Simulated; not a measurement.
# LaCoO3 (C2/c): equation of state

How stiff is LaCoO3 (C2/c)? Energies and pressures are computed at volumes on both sides of the relaxed cell and fitted.

Method: DFT PBE+U (U_eff = 3.3 eV on Co 3d), scalar-relativistic, plane waves, PAW.

**1. Starting point**

Symmetry: C2/c, No. 15, monoclinic system. The conventional cell has a = 9.547 Å, b = 5.614 Å, c = 5.435 Å, α = 90.00°, β = 123.28°, γ = 90.00°. La (site symmetry 2) is surrounded by 3 O at 2.38 to 2.43 Å. Co (site symmetry -1) has 6 O at 1.94 to 2.05 Å as nearest neighbours. O (site symmetry 1) is surrounded by 2 Co at 1.94 to 2.05 Å and 1 La at 2.43 Å. Around O (site symmetry 2) lie 2 Co at 2.04 Å and 1 La at 2.38 Å.

Cell or atoms stand a little off a more symmetric structure (R-3c at a tolerance of 0.3 Å), so results at this geometry aren't those of that ideal crystal.

Coordinates:

```cif
data_structure
_symmetry_space_group_name_H-M 'C2/c'
_symmetry_Int_Tables_number 15
_cell_length_a 9.5474
_cell_length_b 5.6138
_cell_length_c 5.4354
_cell_angle_alpha 90.000
_cell_angle_beta 123.285
_cell_angle_gamma 90.000
_cell_volume 243.53
loop_
_atom_site_label
_atom_site_type_symbol
_atom_site_symmetry_multiplicity
_atom_site_Wyckoff_symbol
_atom_site_fract_x
_atom_site_fract_y
_atom_site_fract_z
_atom_site_occupancy
La1 La 4 e 0.00000 0.24900 0.25000 1
Co1 Co 4 c 0.25000 0.75000 0.50000 1
O1 O 8 f 0.28691 0.03981 0.31310 1
O2 O 4 e 0.00000 0.17486 0.75000 1
```

This cell comes from an earlier session at PBE+U (U_eff = 3.3 eV on Co 3d): 12.177 Å³/atom at 0.03 GPa, on a 4×4×4 mesh. The large moments point both ways and cancel.

Volume factors to run: 0.980, 1.020, 0.960, 1.040.

**2. Scaling the volume by 0.980**

File input.yaml:

```yaml
crystal:
  lattice:
    - [2.7476072763, 1.5863634146, 4.3683291797]
    - [-2.8471813433, 1.5755847612, 4.434861957]
    - [-0.0591216324, -3.2535354033, 4.4348489595]
  atoms:
    - { symbol: La, position: [0.2500012643, 0.2489956606, 0.250986418] }
    - { symbol: La, position: [0.7499987357, 0.7510043394, 0.749013582] }
    - { symbol: Co, position: [0.0, 0.0, 0.0], spin: 3.06 }
    - { symbol: Co, position: [0.5, 0.5, 0.5], spin: -3.06 }
    - { symbol: O, position: [0.1869013135, 0.3267230687, 0.7470874817] }
    - { symbol: O, position: [0.7499741172, 0.1748743695, 0.3251461046] }
    - { symbol: O, position: [0.3131048792, 0.7529053992, 0.1733082201] }
    - { symbol: O, position: [0.8130986865, 0.6732769313, 0.2529125183] }
    - { symbol: O, position: [0.2500258828, 0.8251256305, 0.6748538954] }
    - { symbol: O, position: [0.6868951208, 0.2470946008, 0.8266917799] }
basis:
  ecutwfc: 420
  ecutrho_ratio: 4
kpoints:
  mp_grid: { grid: [4, 4, 4] }
hamiltonian:
  xc: pbe
  hubbard:
    sites:
      - { species: Co, l: d, u_eff: 3.3, starting_ns: start.occupation_matrices }
    ns_hold: { iters: 6 }
scf:
  occupations: { method: gaussian, width: 0.05 }
  lower_state_search: "off"
output:
  forces: true
  stress: true
  eigenvalues: true
  populations: true
magnetization:
  spin_polarized: true
relax:
  f_tol: 0.01
  max_steps: 40
  cell: { stress_tol: 0.1, fix: [volume] }
```

The open shells start from the occupation matrices of the run at the neighbouring geometry (file start.occupation_matrices).

On the command line:

```
dft run input.yaml --threads 8 --pin off --max-ram 22528MiB --backend cpu --events-out ev --progress --plain --runs-dir out
```

Further steps of the session: Scaling the volume by 1.020; Volume × 0.960; Volume × 1.040.

Before running it: what results should come out? Wanted: V0; B0; B0′; scatter of the fit.

**Answer**, as computed:

| quantity | value |
| --- | --- |
| V0 | 12.180 Å³/atom |
| B0 | 146 GPa |
| B0′ | 4.8 |
| scatter of the fit | 0.013 meV/atom |

What this shows: A third-order Birch–Murnaghan fit puts the minimum at 12.18 Å³/atom with a bulk modulus of 146 GPa. One per cent of compression takes about 1.5 GPa. The gap on the mesh opens from 1.00 to 1.12 eV as the cell expands over this range. These are values at 0 K without zero-point motion. With a Hubbard U or exact exchange the result depends on the state in which the open shell ends, and a lower one can't be excluded.

Cost: 5 of the runs behind this (inputs of 10 atoms) took 32 to 75 s of wall time each (median 71 s), on 8 threads of Arm Neoverse V2. The hosts were shared with other jobs. The program was a development build.
